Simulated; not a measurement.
SiP, before and after

The guess for SiP was made by a generator: close-packed metal layers stacked ABAC, with sites between them filled layer by layer (P6_3mc, No. 186) (elements of the layers in order: Si Si Si Si). The dimensions are guesses.

start.cif

```cif
data_structure
_symmetry_space_group_name_H-M 'P 1'
_symmetry_Int_Tables_number 1
_cell_length_a 3.4341
_cell_length_b 3.4341
_cell_length_c 11.3005
_cell_angle_alpha 90.000
_cell_angle_beta 90.000
_cell_angle_gamma 120.000
_cell_volume 115.42
loop_
_atom_site_label
_atom_site_type_symbol
_atom_site_fract_x
_atom_site_fract_y
_atom_site_fract_z
_atom_site_occupancy
Si1 Si 0.00000 0.00000 0.00000 1
Si2 Si 0.33333 0.66667 0.25000 1
Si3 Si 0.00000 0.00000 0.50000 1
Si4 Si 0.66667 0.33333 0.75000 1
P1 P 0.00000 0.00000 0.18657 1
P2 P 0.33333 0.66667 0.43657 1
P3 P 0.00000 0.00000 0.68657 1
P4 P 0.66667 0.33333 0.93657 1
```

Level of theory: DFT PBE, scalar-relativistic, plane waves, PAW. Cutoff 420 eV, Gaussian smearing, Γ-centred meshes. Cell and atoms relax first on a coarse mesh and then on a converged one. In between, the cell is made exact in the group found at 0.06 Å. The steps can't lower the symmetry of their start. No spin polarisation.

end.cif

```cif
data_structure
_symmetry_space_group_name_H-M 'P 1'
_symmetry_Int_Tables_number 1
_cell_length_a 3.5386
_cell_length_b 3.5386
_cell_length_c 18.4902
_cell_angle_alpha 90.000
_cell_angle_beta 90.000
_cell_angle_gamma 120.000
_cell_volume 200.51
loop_
_atom_site_label
_atom_site_type_symbol
_atom_site_fract_x
_atom_site_fract_y
_atom_site_fract_z
_atom_site_occupancy
Si1 Si 0.00000 0.00000 0.03041 1
Si2 Si 0.33333 0.66667 0.21362 1
Si3 Si 0.00000 0.00000 0.53041 1
Si4 Si 0.66667 0.33333 0.71362 1
P1 P 0.00000 0.00000 0.15263 1
P2 P 0.33333 0.66667 0.47647 1
P3 P 0.00000 0.00000 0.65263 1
P4 P 0.66667 0.33333 0.97647 1
```

The symmetry stays P6_3mc (No. 186). The volume per atom grows by 73.7 %, from 14.4 to 25.1 Å³. The shortest distance goes from 2.11 Å (Si–P) to 2.26 Å (Si–P). The ratio c/a of the conventional cell changes by a factor of 1.59. The energy falls by about 0.63 eV/atom (the start's value is from the coarse mesh).

```json
{
  "Volume per atom": "25.1 Å³",
  "Density": "2.0 g/cm³",
  "Formation energy": "−0.019 eV/atom",
  "Gap on the 12×12×2 mesh of the 8-atom cell": "1.29 eV"
}
```

The zero of energy is the elements' standard structures at the same level; no fitted shifts are applied. The references include black phosphorus. The formation energy is too near zero to say whether this cell lies below the elements.

The last run used Gaussian smearing of 0.02 eV. No dispersion correction is applied, so the spacing and binding between layers, chains or molecules are poorly described. Kohn–Sham gaps at this level usually fall short of measured ones. The reference form of P is held partly by dispersion forces, which this level lacks. A structure relaxed within its symmetry needn't be a true minimum. In all, the 3 runs took 8.7 min on 1 thread of Intel(R) Xeon(R) Processor @ 2.50GHz (Skylake/Cascade Lake) (shared host).
